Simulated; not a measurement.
The calculation used an electronic-structure code, DFT PBE, scalar-relativistic, plane waves, PAW. Settings: cutoff 420 eV, Γ-centred meshes spaced at most about 0.3 Å⁻¹, and about 0.25 Å⁻¹ or finer for metals (2π included), Gaussian smearing. No spin polarisation.

Temperature and zero-point effects are left out.

**Question.** Which of these relaxed structures of YHf2O2 is the lowest in energy?
A.

```cif
data_structure
_symmetry_space_group_name_H-M 'I4/mmm'
_symmetry_Int_Tables_number 139
_cell_length_a 4.2246
_cell_length_b 4.2246
_cell_length_c 11.3376
_cell_angle_alpha 90.000
_cell_angle_beta 90.000
_cell_angle_gamma 90.000
_cell_volume 202.35
loop_
_atom_site_label
_atom_site_type_symbol
_atom_site_symmetry_multiplicity
_atom_site_Wyckoff_symbol
_atom_site_fract_x
_atom_site_fract_y
_atom_site_fract_z
_atom_site_occupancy
Y1 Y 2 a 0.00000 0.00000 0.00000 1
Hf1 Hf 4 d 0.00000 0.50000 0.25000 1
O1 O 4 e 0.00000 0.00000 0.20298 1
```

B.

```cif
data_structure
_symmetry_space_group_name_H-M 'R-3m:H'
_symmetry_Int_Tables_number 166
_cell_length_a 5.8324
_cell_length_b 5.8324
_cell_length_c 13.1062
_cell_angle_alpha 90.000
_cell_angle_beta 90.000
_cell_angle_gamma 120.000
_cell_volume 386.10
loop_
_atom_site_label
_atom_site_type_symbol
_atom_site_symmetry_multiplicity
_atom_site_Wyckoff_symbol
_atom_site_fract_x
_atom_site_fract_y
_atom_site_fract_z
_atom_site_occupancy
Y1 Y 3 a 0.00000 0.00000 0.00000 1
Hf1 Hf 6 c 0.33333 0.66667 0.36071 1
O1 O 6 c 0.33333 0.66667 0.83286 1
```

**Answer.** A. The other, B, lies 0.37 eV/atom higher. Forms: A I4/mmm; B R-3m. Counting O atoms around Hf and Y (those within 1.25 times the shortest such distance or 1.15 times the sum of covalent radii): A has Y 2, Hf 4; B has Y 2, Hf 1. Both come from invented guesses. The lowest form computed isn't among them: it has space group P-3m1 (No. 164), 15.0 Å³/atom and lies 0.43 eV/atom below the best shown.

These runs have no spin–orbit coupling, which can matter for Hf. In I4/mmm, R-3m an odd number of electrons in the primitive cell allows no gap without spin; a larger cell or a magnetic state could open one. A magnetic state wasn't ruled out in cells without spin, among them I4/mmm, R-3m. Cells relaxed within their symmetry can be saddle points. Some candidate types were left out of the draw beforehand, so a known form may be missing.
